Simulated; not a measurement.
Rocksalt BaO, relaxed with r2SCAN. It is cubic, Fm-3m (No. 225); a = 5.544 Å in the conventional setting, 21.30 Å³ an atom. Around Ba lie 6 O at 2.77 Å; around O lie 6 Ba at 2.77 Å.

The axes x, y and z are those of this cell:
```xyz
2
Lattice="0.0000 2.7719 2.7719 2.7719 0.0000 2.7719 2.7719 2.7719 0.0000" Properties=species:S:1:pos:R:3 pbc="T T T"
Ba    0.0000    0.0000    0.0000
O     2.7719    2.7719    2.7719
```

Unstrained: PBE gives a direct gap of 2.050 eV at X. The r2SCAN gap is direct at X: 2.376 eV. HSE06 gives a direct gap of 3.322 eV at X. Meshes: PBE 8×8×8, r2SCAN 8×8×8, HSE06 6×6×6. Strains are changes of length per length. After each strain the atoms were relaxed again with r2SCAN within the symmetry that the strain leaves, so tilts or polar shifts that break it weren't tested; points keep the names that they have in the unstrained zone. No spin polarisation and no zero-point or thermal motion.

Task: Estimate what biaxial -0.65 % in x and y, z held does to the gap.

Result: PBE: the gap goes from 2.050 to 1.986 eV (-0.064 eV). r2SCAN: the gap goes from 2.376 to 2.312 eV (-0.064 eV). HSE06: the gap goes from 3.322 to 3.258 eV (-0.064 eV). The r2SCAN energy rises by 1.0 meV an atom.

Task: Apply epitaxial -0.87 % in the xy plane, free normal strain +0.66 %. How far does the gap move, against the unstrained cell?

Result: PBE: the gap goes from 2.050 to 1.968 eV (-0.082 eV). r2SCAN: the gap goes from 2.376 to 2.292 eV (-0.084 eV). HSE06: the gap goes from 3.322 to 3.240 eV (-0.082 eV). The r2SCAN energy rises by 1.5 meV an atom.

Task: Estimate what uniaxial +5.38 % along z, other directions held does to the gap.

Result: PBE: the gap goes from 2.050 to 2.073 eV (+0.023 eV). r2SCAN: the gap goes from 2.376 to 2.395 eV (+0.019 eV). HSE06: the gap goes from 3.322 to 3.350 eV (+0.028 eV). The r2SCAN energy rises by 20.3 meV an atom.

Spin-orbit coupling is left out.

The meshes of the hybrids are coarse, so their gaps aren't converged to the digits shown.

Wall times with 2 atoms in the input: PBE single point (4 runs), 0.88 to 0.93 s each; r2SCAN single point (4 runs), 1.7 to 1.9 s each; HSE06 single point (4 runs), 32 to 55 s each. They ran on 2 to 4 threads (processor not recorded). Launch command of the longest: `dft run input.yaml --threads 2 --pin off --max-ram 2211MiB --backend cpu --events-out ev --progress --plain --runs-dir out`. The times give a sense of scale, and aren't a controlled comparison. The program was a development build.
